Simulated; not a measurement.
BP built on the wurtzite prototype, relaxed with r2SCAN. It is hexagonal, P6_3mc (No. 186); conventional cell a = 3.191 Å, c = 5.295 Å, 11.67 Å³ an atom. Around B lie 4 P at 1.96–1.98 Å; around P lie 4 B at 1.96–1.98 Å.

The axes x, y and z are those of this cell:
```
B P
1.0
     3.19081    0.00000    0.00000
    -1.59541    2.76333    0.00000
     0.00000    0.00000    5.29537
B P
2 2
Direct
  0.33333 0.66667 0.00043
  0.66667 0.33333 0.50043
  0.33333 0.66667 0.37457
  0.66667 0.33333 0.87457
```

Unstrained: PBE gives an indirect gap of 1.038 eV, from Γ to K; the least direct gap is 2.745 eV at Γ. With r2SCAN the valence top lies at Γ and the conduction bottom at K, 1.192 eV higher; the smallest vertical gap, at Γ, is 2.902 eV. HSE06 gives an indirect gap of 1.701 eV, from Γ to K; the least direct gap is 3.625 eV at Γ. Meshes: PBE 12×12×6, r2SCAN 12×12×6, HSE06 6×6×4. Strains are changes of length per length, and xy shears are angles. After each strain the atoms were relaxed again with r2SCAN within the symmetry that the strain leaves, so tilts or polar shifts that break it weren't tested; points keep the names that they have in the unstrained zone. No spin polarisation. The prototype was imposed, so other structures may be more stable.

(1) Apply isotropic +2.5 % on every length. How far does the gap move, against the unstrained cell?

(2) Apply uniaxial +2.5 % along x, other directions held. How far does the gap move, against the unstrained cell?

(3) Estimate what xy shear, engineering strain (angle) -2.0 % does to the gap.

(4) Order the strained cells by their HSE06 gap, smallest first.
A. uniaxial +2.5 % along x, other directions held
B. xy shear, engineering strain (angle) -2.0 %
C. isotropic +2.5 % on every length

## Answers

(1) PBE: the gap goes from 1.038 to 1.311 eV (+0.273 eV); the edges move from Γ → K to Γ → M; with r2SCAN the top three valence levels at Γ, grouped 2+1 from the top over 468 meV, become 2+1 over 384 meV. r2SCAN: the gap goes from 1.192 to 1.487 eV (+0.295 eV); the edges move from Γ → K to Γ → M. HSE06: the gap goes from 1.701 to 2.031 eV (+0.330 eV); the edges move from Γ → K to Γ → M. The r2SCAN energy rises by 32.4 meV an atom.

(2) PBE: the gap goes from 1.038 to 0.785 eV (-0.253 eV); the edges move from Γ → K to Γ → M [(0, 1/2, 0)]; the M points, equivalent before, split by 416 meV, and the conduction bottom lies at those like (0, 1/2, 0); with r2SCAN the top three valence levels at Γ, grouped 2+1 from the top over 468 meV, become 1+1+1 over 473 meV. r2SCAN: the gap goes from 1.192 to 0.938 eV (-0.254 eV); the edges move from Γ → K to Γ → M [(0, 1/2, 0)]; the M points, equivalent before, split by 439 meV, and the conduction bottom lies at those like (0, 1/2, 0). HSE06: the gap goes from 1.701 to 1.485 eV (-0.216 eV); the edges move from Γ → K to Γ → M [(0, 1/2, 0)]; the M points, equivalent before, split by 434 meV, and the conduction bottom lies at those like (0, 1/2, 0). The r2SCAN energy rises by 9.3 meV an atom.

(3) PBE: the gap goes from 1.038 to 0.899 eV (-0.139 eV); the edges move from Γ → K to Γ → M [(1/2, 0, 0)]; with r2SCAN the top three valence levels at Γ, grouped 2+1 from the top over 468 meV, become 1+1+1 over 562 meV. r2SCAN: the gap goes from 1.192 to 1.062 eV (-0.130 eV); the edges move from Γ → K to Γ → M [(1/2, 0, 0)]. HSE06: the gap goes from 1.701 to 1.605 eV (-0.096 eV); the edges move from Γ → K to Γ → M [(1/2, 0, 0)]. The r2SCAN energy rises by 2.7 meV an atom.

(4) A (1.49 eV), B (1.61 eV), C (2.03 eV).

The meshes of the hybrids are coarse, so their gaps aren't converged to the digits shown.

The splittings at Γ are without spin-orbit coupling, which regroups them where it is of like size or larger.

Wall time of the runs with 4 atoms in the input: PBE single point (4 runs), 9.6 to 28 s each; r2SCAN single point (4 runs), 17 to 52 s each; HSE06 single point (4 runs), 2.9 to 4.4 min each. They ran on 2 threads (processor not recorded). Launch command: `dft run input.yaml --threads 2 --pin off --max-ram 2211MiB --backend cpu --events-out ev --progress --plain --runs-dir out`. Each time covers all that its run computed. The program was a development build.
